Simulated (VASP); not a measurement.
Input of a VASP 6.6.1 run:

Contents of INCAR:

```
ALGO = Normal
DIPOL = 0.5 0.5 0.500
EDIFF = 1E-6
ENCUT = 520
IDIPOL = 3
ISIF = 2
ISMEAR = 0
KPAR = 2
LASPH = True
LCHARG = True
LDIPOL = True
LMIXTAU = True
LREAL = False
LVACPOTAV = True
LVHAR = True
LWAVE = False
METAGGA = R2SCAN
NELM = 80
PREC = Accurate
SIGMA = 0.03
```

File KPOINTS:

```
k-points
0
Gamma
  7 7 1
```

Contents of POSCAR:

```
Mg2Si                                   
1.0
    4.4740767100      0.0000000000      0.0000000000
   -2.2370384100      3.8746640900      0.0000000000
    0.0000000000      0.0000000000     23.1326029100
  Mg              Si            
     6     3
Direct
     0.0000000000000000    0.0000000000000000    0.3108053934526141
     0.3333330000000032    0.6666669999999968    0.3822830568973657
     0.6666669999999968    0.3333330000000032    0.4599258458143934
     1.0000000000000000    0.0000000000000000    0.5400741541856066
     0.3333330000000032    0.6666669999999968    0.6177169431026341
     0.6666669999999968    0.3333330000000032    0.6891946065473857
     0.6666669999999968    0.3333330000000032    0.3396581110593107
     0.3333330000000032    0.6666669999999968    0.5000021600000011
     0.0000000000000000    0.0000000000000000    0.6603418889406891
```

Potentials or basis: VASP PAW PBE potentials, release 64 (Mg, Si).

The run is started by

```sh
$ cat potpaw_PBE.64/Mg/POTCAR potpaw_PBE.64/Si/POTCAR > POTCAR
$ mpirun -np 2 vasp_std > vasp.out
```

Question: Estimate the ionisation potential of the upper face.

Answer: 3.39 eV.

Question: Estimate the largest force.

Answer: 0.004 eV/Å.

Question: Estimate the band gap on the k mesh.

Answer: 0.90 eV, indirect (least direct gap 1.72 eV).

Forces in eV/Å, atoms in the order of the input:
```
Mg   0.000  0.000  0.000
Mg   0.000  0.000 -0.004
Mg   0.000  0.000  0.000
Mg   0.000  0.000  0.000
Mg   0.000  0.000  0.004
Mg   0.000  0.000  0.000
Si   0.000  0.000  0.004
Si   0.000  0.000  0.000
Si   0.000  0.000 -0.004
```

Caveat: the PAW data sets were made with another functional, which shifts forces and pressure a little. r2SCAN opens gaps a little over a GGA but as a rule still falls short of measured ones.

Cost: the VASP run behind this took 4.9 min of wall time on 2 MPI ranks of Intel Xeon 6975P-C (Granite Rapids). The host was shared with other jobs, which can slow a run.
